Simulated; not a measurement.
Two states of Li2EuGeS4

```
Ge S Eu Li
1.0
    -3.28075    3.28075    3.88705
     3.28075   -3.28075    3.88705
     3.28075    3.28075   -3.88705
Ge S Eu Li
1 4 1 2
Direct
  0.50000 0.50000 0.00000
  0.14205 0.53335 0.00000
  0.46665 0.46665 0.60870
  0.53335 0.14205 0.00000
  0.85795 0.85795 0.39130
  0.00000 0.00000 0.00000
  0.75000 0.25000 0.50000
  0.25000 0.75000 0.50000
```

Single point with PBE, with U_eff = 6.35 eV on Eu f (all-electron-ortho-atomic projectors). Cutoff 420 eV, PAW datasets, 5×5×5 Γ-centred k mesh, fermi-dirac filling (width 0.0425 eV).

State A: no moments (no spin polarisation). State B: Eu6 up (collinear spin).

Problem. Compare the two self-consistent states.

Solution. State B is lower by 1125.3 meV an atom at zero smearing; in free energy at this smearing B lies -1122.2 meV an atom from A.

```tsv
state	free energy (meV/atom)	largest moment in a small sphere (μB)	net moment (μB/cell)	gap on mesh (eV)	pressure (GPa)	largest force (eV/Å)
A	1122.2	0.00	0.00	metal	0.5	0.83
B	0.0	6.90	7.00	2.44	1.1	0.38
```

Origin: a known structure type with other elements, at an estimated volume, so it need not be a known compound. Caveats: the mesh misses a band edge that the path finds; open f shell without moments; odd electron count without spin polarisation, so a magnetic state may lie lower.

Time and hardware: of two timed runs behind this (inputs of 8 atoms), the shorter took 3 min of wall time and the longer 3.3 min, on one thread (processor not recorded). The program was a development build.
